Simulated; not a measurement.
The calculation used an electronic-structure code, DFT PBE, scalar-relativistic, plane waves, PAW. Several structures of Y3NbO2 were relaxed, and the powder pattern of one of them was computed from 10° to 70° in 2θ (λ = 1.5406 Å; lines under 1 % are left out).

Cu Kα1 powder pattern (kinematic, no thermal factors).
```
2θ (°)  relative intensity
 10.86                  50
 21.81                  11
 25.88                  38
 32.22                  62
 32.97                  42
 35.18                 100
 40.22                  64
 40.84                   3
 47.90                  42
 49.27                   4
 50.86                   9
 53.22                   4
 55.24                  10
 56.46                   3
 56.71                  34
 58.91                  20
 59.38                  31
 61.96                   7
 64.73                   2
 67.19                   6
 69.17                   6
```

Problem. Which structure gives it?
A.

```
Y Nb O
1.0
     6.55172    0.00000    0.00000
    -3.27586    5.67395    0.00000
     0.00000    0.00000    2.94695
Y Nb O
3 1 2
Direct
  0.50000 0.00000 0.50000
  0.00000 0.50000 0.50000
  0.50000 0.50000 0.50000
  0.00000 0.00000 0.00000
  0.33333 0.66667 0.00000
  0.66667 0.33333 0.00000
```

B.

```
Y Nb O
1.0
     3.91313    0.00000    0.00000
    -1.95657    3.38887    0.00000
     0.00000    0.00000    9.23526
Y Nb O
3 1 2
Direct
  0.33333 0.66667 0.77885
  0.66667 0.33333 0.22115
  0.00000 0.00000 0.50000
  0.00000 0.00000 0.00000
  0.00000 0.00000 0.75538
  0.00000 0.00000 0.24462
```

C.

```
Y Nb O
1.0
     3.79499    0.00000    0.00000
     0.00000    3.79499    0.00000
     0.00000    0.00000    8.14278
Y Nb O
3 1 2
Direct
  0.50000 0.50000 0.00000
  0.00000 0.50000 0.34802
  0.50000 0.00000 0.65198
  0.00000 0.00000 0.00000
  0.00000 0.50000 0.81127
  0.50000 0.00000 0.18873
```

D.

```
Y Nb O
1.0
     3.00915    0.00000    0.00000
     0.00000    3.00915    0.00000
     0.00000    0.00000   11.19297
Y Nb O
3 1 2
Direct
  0.50000 0.50000 0.21962
  0.50000 0.50000 0.50000
  0.50000 0.50000 0.78038
  0.00000 0.00000 0.00000
  0.00000 0.00000 0.37775
  0.00000 0.00000 0.62225
```

Solution. C. Its strongest line, at 2θ = 35.18°, has d = λ/(2 sin θ) = 2.549 Å and is the (1 1 1) reflection of the conventional P-4m2 cell with a = 3.795 Å, c = 8.143 Å. The others have their strongest lines at 31.5° (A); 32.8° (B); 38.4° (D).

The cells needn't be stable.
